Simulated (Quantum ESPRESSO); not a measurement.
# BAs, zinc blende or diamond type, strained in the (001) plane: a series in biaxial strain in the plane, part 4 of 6

Wanted: a table for BAs, zinc blende or diamond type, strained in the (001) plane against biaxial strain in the plane, and what can be fitted to it.

Quantum ESPRESSO 7.5; plane-wave DFT, PBE, GBRV ultrasoft pseudopotentials.

So far. Step 2 (Relaxing cell and ions of the reference):  The last row is no step: it is a fresh SCF in the final cell with a new plane-wave basis, +0 meV from the row before. Step 3 (Variable-cell relaxation, -4 %):  The last row is no step: it is a fresh SCF in the final cell with a new plane-wave basis, -0 meV from the row before.

**6. Variable-cell relaxation, -3 %**

Contents of m1.relax.in:

```
&control
  prefix = 'm1.relax'
  outdir = './out'
  pseudo_dir = './pseudo'
  nstep = 40
  forc_conv_thr = 0.001
  calculation = 'vc-relax'
/
&system
  ibrav = 0
  nat = 4
  ntyp = 2
  ecutwfc = 50
  ecutrho = 250
  occupations = 'fixed'
/
&electrons
  conv_thr = 1e-10
  mixing_beta = 0.6
  electron_maxstep = 120
/
&ions
/
&cell
  cell_dofree = 'z'
  press_conv_thr = 0.3
/
ATOMIC_SPECIES
  B   10.8100  b_pbe_v1.4.uspp.F.UPF
  As  74.9216  as_pbe_v1.uspp.F.UPF
CELL_PARAMETERS angstrom
  3.30529826933000 0.00000000000000 0.00000000000000
  0.00000000000000 3.30529826933000 0.00000000000000
  0.00000000000000 0.00000000000000 4.81829167200000
ATOMIC_POSITIONS crystal
  B   0.000000000000 0.000000000000 0.000000000000
  As  0.500000000000 0.000000000000 0.250000321600
  B   0.500000000000 0.500000000000 0.500000000000
  As  0.000000000000 0.500000000000 0.749999678400
K_POINTS automatic
  8 8 6 0 0 0
```

On the command line:

```sh
$ OMP_NUM_THREADS=1 mpirun -n 4 pw.x -nk 4 -in m1.relax.in > m1.relax.out
```

Output:

```text
[banner, memory and clock lines left out]
Program PWSCF v.7.5 starts
[...]
Message from routine setup:
[...]
number of electrons       =        16.00
     number of Kohn-Sham states=            8
     kinetic-energy cutoff     =      50.0000  Ry
     charge density cutoff     =     250.0000  Ry
[...]
number of k points=    60
[...]
Dense  grid:    23685 G-vectors     FFT dimensions: (  32,  32,  45)
[...]
Starting wfcs are   16 randomized atomic wfcs
[...]
estimated scf accuracy    <       0.30306335 Ry
[...]
estimated scf accuracy    <       0.01784382 Ry
[...]
estimated scf accuracy    <       0.00320313 Ry
[...]
estimated scf accuracy    <       0.00122761 Ry
[...]
estimated scf accuracy    <       0.00056818 Ry
[...]
estimated scf accuracy    <       0.00044283 Ry
[...]
estimated scf accuracy    <       0.00030084 Ry
[...]
estimated scf accuracy    <       0.00000391 Ry
[...]
estimated scf accuracy    <       0.00003837 Ry
[...]
estimated scf accuracy    <       0.00001761 Ry
[...]
estimated scf accuracy    <       0.00000031 Ry
[...]
estimated scf accuracy    <       0.00000008 Ry
[...]
estimated scf accuracy    <       0.00000012 Ry
[...]
estimated scf accuracy    <          9.2E-09 Ry
[...]
estimated scf accuracy    <          2.0E-09 Ry
[...]
estimated scf accuracy    <          1.3E-09 Ry
[...]
highest occupied level (ev):     9.2290
!    total energy              =     -93.32629351 Ry
     estimated scf accuracy    <          7.1E-12 Ry
[...]
one-electron contribution =      13.89091396 Ry
     hartree contribution      =       2.43866885 Ry
     xc contribution           =     -69.31863327 Ry
     ewald contribution        =     -40.33724304 Ry
     convergence has been achieved in  17 iterations
[...]
Total force =     0.000001     Total SCF correction =     0.000001
[...]
estimated scf accuracy    <       0.00002708 Ry
[...]
estimated scf accuracy    <       0.00000079 Ry
[...]
estimated scf accuracy    <       0.00000027 Ry
[...]
estimated scf accuracy    <       0.00000030 Ry
[...]
estimated scf accuracy    <       0.00000018 Ry
[...]
estimated scf accuracy    <       0.00000021 Ry
[...]
estimated scf accuracy    <       0.00000004 Ry
[...]
estimated scf accuracy    <       0.00000003 Ry
[...]
estimated scf accuracy    <          3.3E-09 Ry
[...]
estimated scf accuracy    <          1.5E-09 Ry
[...]
estimated scf accuracy    <          2.7E-10 Ry
[...]
highest occupied level (ev):     9.1493
!    total energy              =     -93.32691608 Ry
     estimated scf accuracy    <          7.7E-11 Ry
[...]
one-electron contribution =      13.75518079 Ry
     hartree contribution      =       2.44966405 Ry
     xc contribution           =     -69.29531644 Ry
     ewald contribution        =     -40.23644448 Ry
     convergence has been achieved in  12 iterations
[...]
Total force =     0.000002     Total SCF correction =     0.000000
[...]
estimated scf accuracy    <       0.00001947 Ry
[...]
estimated scf accuracy    <       0.00000056 Ry
[...]
estimated scf accuracy    <       0.00000021 Ry
[...]
estimated scf accuracy    <       0.00000029 Ry
[...]
estimated scf accuracy    <       0.00000013 Ry
[...]
estimated scf accuracy    <       0.00000012 Ry
[...]
estimated scf accuracy    <       0.00000002 Ry
[...]
estimated scf accuracy    <       0.00000002 Ry
[...]
estimated scf accuracy    <          3.8E-10 Ry
[...]
estimated scf accuracy    <          1.2E-09 Ry
[...]
estimated scf accuracy    <          3.5E-10 Ry
[...]
estimated scf accuracy    <          5.4E-10 Ry
[...]
estimated scf accuracy    <          1.2E-10 Ry
[...]
estimated scf accuracy    <          4.2E-11 Ry
[...]
estimated scf accuracy    <          2.1E-12 Ry
[...]
estimated scf accuracy    <          1.4E-12 Ry
[...]
highest occupied level (ev):     9.0826
!    total energy              =     -93.32708702 Ry
     estimated scf accuracy    <          7.5E-13 Ry
[...]
one-electron contribution =      13.64128238 Ry
     hartree contribution      =       2.45869101 Ry
     xc contribution           =     -69.27551618 Ry
     ewald contribution        =     -40.15154423 Ry
     convergence has been achieved in  17 iterations
[...]
Total force =     0.000002     Total SCF correction =     0.000000
[...]
estimated scf accuracy    <          8.8E-09 Ry
[...]
estimated scf accuracy    <          4.0E-10 Ry
[...]
estimated scf accuracy    <          7.3E-11 Ry
[...]
estimated scf accuracy    <          2.9E-11 Ry
[...]
highest occupied level (ev):     9.0813
!    total energy              =     -93.32708708 Ry
     estimated scf accuracy    <          3.4E-13 Ry
[...]
one-electron contribution =      13.63910562 Ry
     hartree contribution      =       2.45886148 Ry
     xc contribution           =     -69.27513579 Ry
     ewald contribution        =     -40.14991839 Ry
     convergence has been achieved in   5 iterations
[...]
Total force =     0.000001     Total SCF correction =     0.000000
[...]
number of electrons       =        16.00
     number of Kohn-Sham states=            8
     kinetic-energy cutoff     =      50.0000  Ry
     charge density cutoff     =     250.0000  Ry
[...]
number of k points=    60
[...]
Dense  grid:    24039 G-vectors     FFT dimensions: (  32,  32,  48)
[...]
Starting wfcs are   16 randomized atomic wfcs
[...]
estimated scf accuracy    <       0.31221842 Ry
[...]
estimated scf accuracy    <       0.02737953 Ry
[...]
estimated scf accuracy    <       0.00295445 Ry
[...]
estimated scf accuracy    <       0.00119998 Ry
[...]
estimated scf accuracy    <       0.00008688 Ry
[...]
estimated scf accuracy    <       0.00004322 Ry
[...]
estimated scf accuracy    <       0.00000004 Ry
[...]
estimated scf accuracy    <       0.00000045 Ry
[...]
estimated scf accuracy    <       0.00000044 Ry
[...]
estimated scf accuracy    <       0.00000015 Ry
[...]
estimated scf accuracy    <       0.00000005 Ry
[...]
estimated scf accuracy    <          4.6E-09 Ry
[...]
estimated scf accuracy    <          6.4E-09 Ry
[...]
estimated scf accuracy    <          9.4E-09 Ry
[...]
estimated scf accuracy    <          2.5E-09 Ry
[...]
estimated scf accuracy    <          1.6E-10 Ry
[...]
estimated scf accuracy    <          1.3E-10 Ry
[...]
estimated scf accuracy    <          4.9E-11 Ry
[...]
highest occupied level (ev):     9.0812
!    total energy              =     -93.32710961 Ry
     estimated scf accuracy    <          5.5E-13 Ry
[...]
one-electron contribution =      13.63894173 Ry
     hartree contribution      =       2.45886453 Ry
     xc contribution           =     -69.27499748 Ry
     ewald contribution        =     -40.14991839 Ry
     convergence has been achieved in  19 iterations
[...]
Total force =     0.000000     Total SCF correction =     0.000000
[...]
```

Wall time 45 s (4 MPI ranks of Intel Xeon Platinum 8259CL at 2.50GHz (Skylake/Cascade Lake), shared host); peak memory 0.35 GiB; 3 min of CPU time.

Step by step:

```csv
step,energy less that of the first step (eV),largest force (eV/Å),volume (Å³)
1,0.0000,0.0000,52.64
2,-0.0085,0.0000,53.05
3,-0.0108,0.0000,53.40
4,-0.0108,0.0000,53.40
5,-0.0111,0.0000,53.40
```

```csv
"conventional cell, symmetrised",before,after,change
a (Å),3.305,3.305,-0.0 %
b (Å),3.305,3.305,-0.0 %
c (Å),4.818,4.888,+1.5 %
volume (Å³/atom),13.16,13.35,+1.5 %
```

The relaxed structure:

```cif
data_structure
_symmetry_space_group_name_H-M 'P 1'
_symmetry_Int_Tables_number 1
_cell_length_a 3.3053
_cell_length_b 3.3053
_cell_length_c 4.8882
_cell_angle_alpha 90.000
_cell_angle_beta 90.000
_cell_angle_gamma 90.000
_cell_volume 53.40
loop_
_atom_site_label
_atom_site_type_symbol
_atom_site_fract_x
_atom_site_fract_y
_atom_site_fract_z
_atom_site_occupancy
B1 B 0.00000 0.00000 0.00000 1
As2 As 0.50000 0.00000 0.25000 1
B3 B 0.50000 0.50000 0.50000 1
As4 As 0.00000 0.50000 0.75000 1
```

 The last row is no step: it is a fresh SCF in the final cell with a new plane-wave basis, -0 meV from the row before.

This step gave:

* free energy: -1269.7800 eV
* valence top, on the run's zero: 9.081 eV

**7. Ground state, -3 %**

Contents of m1.scf.in:

```
&control
  prefix = 'm1.scf'
  outdir = './out'
  pseudo_dir = './pseudo'
  calculation = 'scf'
  tprnfor = .true.
/
&system
  ibrav = 0
  nat = 4
  ntyp = 2
  ecutwfc = 40
  ecutrho = 200
  occupations = 'fixed'
  nbnd = 12
/
&electrons
  conv_thr = 1e-09
  mixing_beta = 0.6
  electron_maxstep = 120
/
ATOMIC_SPECIES
  B   10.8100  b_pbe_v1.4.uspp.F.UPF
  As  74.9216  as_pbe_v1.uspp.F.UPF
CELL_PARAMETERS angstrom
  3.30529826900000 0.00000000000000 0.00000000000000
  0.00000000000000 3.30529826900000 0.00000000000000
  0.00000000000000 0.00000000000000 4.88818114200000
ATOMIC_POSITIONS crystal
  B   0.000000000000 0.000000000000 0.000000000000
  As  0.500000000000 0.000000000000 0.250000034600
  B   0.500000000000 0.500000000000 0.500000000000
  As  0.000000000000 0.500000000000 0.749999965400
K_POINTS automatic
  8 8 6 0 0 0
```

On the command line:

```sh
$ OMP_NUM_THREADS=1 mpirun -n 4 pw.x -nk 4 -in m1.scf.in > m1.scf.out
```

Output:

```text
[banner, memory and clock lines left out]
Program PWSCF v.7.5 starts
[...]
Message from routine setup:
[...]
number of electrons       =        16.00
     number of Kohn-Sham states=           12
     kinetic-energy cutoff     =      40.0000  Ry
     charge density cutoff     =     200.0000  Ry
[...]
number of k points=    60
[...]
Dense  grid:    17165 G-vectors     FFT dimensions: (  30,  30,  45)
[...]
Starting wfcs are   16 randomized atomic wfcs
[...]
estimated scf accuracy    <       0.29946613 Ry
[...]
estimated scf accuracy    <       0.03100106 Ry
[...]
estimated scf accuracy    <       0.00193145 Ry
[...]
estimated scf accuracy    <       0.00033879 Ry
[...]
estimated scf accuracy    <       0.00001603 Ry
[...]
estimated scf accuracy    <       0.00000311 Ry
[...]
estimated scf accuracy    <       0.00000010 Ry
[...]
estimated scf accuracy    <          7.4E-09 Ry
[...]
highest occupied, lowest unoccupied level (ev):     9.0819    9.9162
!    total energy              =     -93.32671973 Ry
     estimated scf accuracy    <          2.3E-11 Ry
[...]
one-electron contribution =      13.64191524 Ry
     hartree contribution      =       2.45891494 Ry
     xc contribution           =     -69.27763151 Ry
     ewald contribution        =     -40.14991840 Ry
     convergence has been achieved in   9 iterations
[...]
Total force =     0.000002     Total SCF correction =     0.000000
[...]
```

It took 6 s on 4 MPI ranks; peak memory 0.3 GiB; 23 s of CPU time.

Numbers from this step:

| Quantity | Value |
| --- | --- |
| free energy | -1269.7747 eV |
| valence top, on the run's zero | 9.082 eV |
| conduction bottom, on the run's zero | 9.916 eV |
| gap by band count | 0.8343 eV |

**8. Complex bands with pwcond.x, -3 %**

Contents of m1.cbs.in:

```
&inputcond
  outdir = './out'
  prefixl = 'm1.scf'
  band_file = 'm1.cbs'
  ikind = 0
  ewind = 4.0
  epsproj = 1e-05
  nz1 = 7
  energy0 = 3.5
  denergy = -0.1
/
3
  0.00000000 0.00000000 1.00000000
  0.50000000 0.00000000 1.00000000
  0.50000000 0.50000000 1.00000000
46
```

On the command line:

```sh
$ OMP_NUM_THREADS=1 mpirun -n 4 pwcond.x -in m1.cbs.in > m1.cbs.out
```

Output:

```text
[banner, memory and clock lines left out]
Program PWCOND v.7.5 starts
[citation notice left out]

[...]
./out/m1.scf.save/

     IMPORTANT: XC functional enforced from input :
     Exchange-correlation= PBE
                           (   1   4   3   4   0   0   0)
     Any further DFT definition will be discarded
     Please, verify this is what you really want

     Reading collected, re-writing distributed wavefunctions

===== INPUT FILE containing the left lead =====

     GEOMETRY:

     lattice parameter (alat)  =       6.2461  a.u.
[...]
-0.0968434  -0.0000000   3.4000000
  -0.0968434  -0.0000000   3.4000000
  -0.3634987   0.0000000   3.4000000
[... further energies and points left out ...]
---  E-Ef =   -0.9000000  k =    0.5000000   0.5000000
---  ie =         45  ik =          3
 Nchannels of the left tip =            0
 Right moving states:
   k1(2pi/a)   k2(2pi/a)   E-Ef (eV)
 Left moving states:
   k1(2pi/a)   k2(2pi/a)   E-Ef (eV)

---  E-Ef =   -1.0000000  k =    0.5000000   0.5000000
---  ie =         46  ik =          3
 Nchannels of the left tip =            0
 Right moving states:
   k1(2pi/a)   k2(2pi/a)   E-Ef (eV)
 Left moving states:
   k1(2pi/a)   k2(2pi/a)   E-Ef (eV)

[...]
```

Run time: 87 s. Hardware: 4 MPI ranks; peak memory 0.27 GiB; 5.8 min of CPU time.

K across = (0, 0) in the cell's reciprocal vectors; values within 0.0025 1/Å of each other count once, columns are sorted by size at each energy, a dash where no further value was kept. The Im kz of the slowest decaying states by energy, zero at the highest filled level of the SCF mesh:

```csv
energy (eV),decay 1 (Å⁻¹),decay 2 (Å⁻¹),decay 3 (Å⁻¹)
-1.00,0.831,1.80,2.02
-0.80,0.796,1.79,2.01
-0.60,0.759,1.77,1.99
-0.40,0.061,0.721,1.76
-0.10,0.141,0.659,1.74
0.00,0.009,0.158,0.637
0.10,0.074,0.173,0.615
0.30,0.122,0.197,0.566
0.50,0.151,0.217,0.513
0.70,0.17,0.234,0.454
0.90,0.183,0.248,0.385
1.10,0.191,0.26,0.299
1.40,0.029,0.197,0.275
1.60,0.196,0.283,1.62
1.80,0.192,0.289,1.61
2.00,0.185,0.294,1.59
2.20,0.174,0.299,1.58
2.40,0.159,0.302,1.56
2.60,0.139,0.305,1.55
2.90,0.09,0.308,1.53
3.10,0.312,1.51,1.71
3.30,0.317,1.50,1.70
3.50,0.103,0.325,1.48
```

(Continued in part 5 of 6.)

[Logs are printed without paths, hosts, clocks, repeated set-up lines and the standing remarks that a program may print on its own settings, such as how far it seeks lower states.]

[Hosts, paths, dates, database ids (printed as entryN), source tags and the programs' standing remarks are cut or masked in the printed files.]

[Maps of the electrostatic potential energy from the unnamed code leave out the sawtooth potential of an applied field or a dipole correction, so their vacuum need not be flat; planar profiles and work functions include it.]
